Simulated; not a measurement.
Level of theory: DFT PBE, scalar-relativistic, plane waves, PAW. All cells share a 420 eV cutoff and Γ-centred k meshes spaced at most about 0.3 Å⁻¹ (about 0.25 or finer for metals, 2π included). No spin polarisation.

Each guess is relaxed in cell and atoms at zero pressure, on a coarse mesh first where it starts far from rest and then on a converged one. The steps can't lower the symmetry of the start, but it can rise. Energies are static (0 K, no zero-point motion).

Two unrelaxed guesses for TiAl6Ni5:

A. (collinear spin from parallel moments)

```
Ti Al Ni
1.0
     4.20945    0.00000    0.00000
     0.00000    4.20945    0.00000
     0.00000    0.00000    8.92959
Ti Al Ni
1 6 5
Cartesian
  2.1047 2.1047 4.4648
  0.0000 2.1047 0.0000
  2.1047 0.0000 0.0000
  0.0000 2.1047 2.9765
  2.1047 0.0000 2.9765
  0.0000 2.1047 5.9531
  2.1047 0.0000 5.9531
  2.1047 2.1047 1.4883
  0.0000 0.0000 1.4883
  0.0000 0.0000 4.4648
  2.1047 2.1047 7.4413
  0.0000 0.0000 7.4413
```

B. (collinear spin from parallel moments)

```
Ti Al Ni
1.0
     2.97653    0.00000    0.00000
     0.00000    2.97653    0.00000
     0.00000    0.00000   17.85917
Ti Al Ni
1 6 5
Cartesian
  1.4883 1.4883 0.0000
  0.0000 0.0000 13.3944
  0.0000 0.0000 10.4178
  0.0000 0.0000 7.4414
  0.0000 0.0000 4.4648
  0.0000 0.0000 1.4882
  0.0000 0.0000 16.3710
  1.4883 1.4883 11.9062
  1.4883 1.4883 8.9296
  1.4883 1.4883 5.9530
  1.4883 1.4883 2.9766
  1.4883 1.4883 14.8826
```

Question: Which guess leads to the lower structure, and by how much?

Answer: B ends lower, by 55 meV/atom. A: P4/mmm at 13.2 Å³/atom → P4/mmm at 12.8 Å³/atom; B: P4/mmm at 13.2 Å³/atom → P4/mmm at 12.8 Å³/atom. Counting all near atoms (those within 1.25 times the shortest distance at each site; a plus sign parts nearer from farther groups; a slash parts the counts of unlike sites), the end of A has Ti 14, Al 13/8+6, Ni 8+5/12+2 and the end of B has Ti 12+2, Al 4+9/8+6, Ni 8+5/8+6. End of A. Conventional cell: a = 4.081 Å, c = 9.252 Å. Ti is surrounded by 8 Al at 2.67 Å, 4 Ni at 2.89 Å and 2 Ni at 3.14 Å; Al on a site of symmetry mmm is surrounded by 8 Ni at 2.48–2.52 Å and 6 Al at 2.89–2.90 Å; around Ni on a site of symmetry 4mm lie 8 Al at 2.48–2.52 Å, 5 Ni at 2.89–2.97 Å and 1 Ti at 3.14 Å; 3 more sites not described. End of B. Conventional cell: a = 2.891 Å, c = 18.361 Å. Around Ti lie 8 Al at 2.83 Å, 4 Ti at 2.89 Å and 2 Ni at 3.41 Å; Al on its first site is surrounded by 8 Ni at 2.50 Å and 6 Al at 2.89 Å; around Ni on a site of symmetry 4mm lie 8 Al at 2.50 Å and 6 Ni at 2.88–2.89 Å; 4 more sites not described.

Shaken at random and relaxed again, the end of A came back. Shaken at random and relaxed again, the end of B came back. A magnetic state wasn't ruled out in cells without spin, among them P4/mmm at 12.8 Å³/atom.
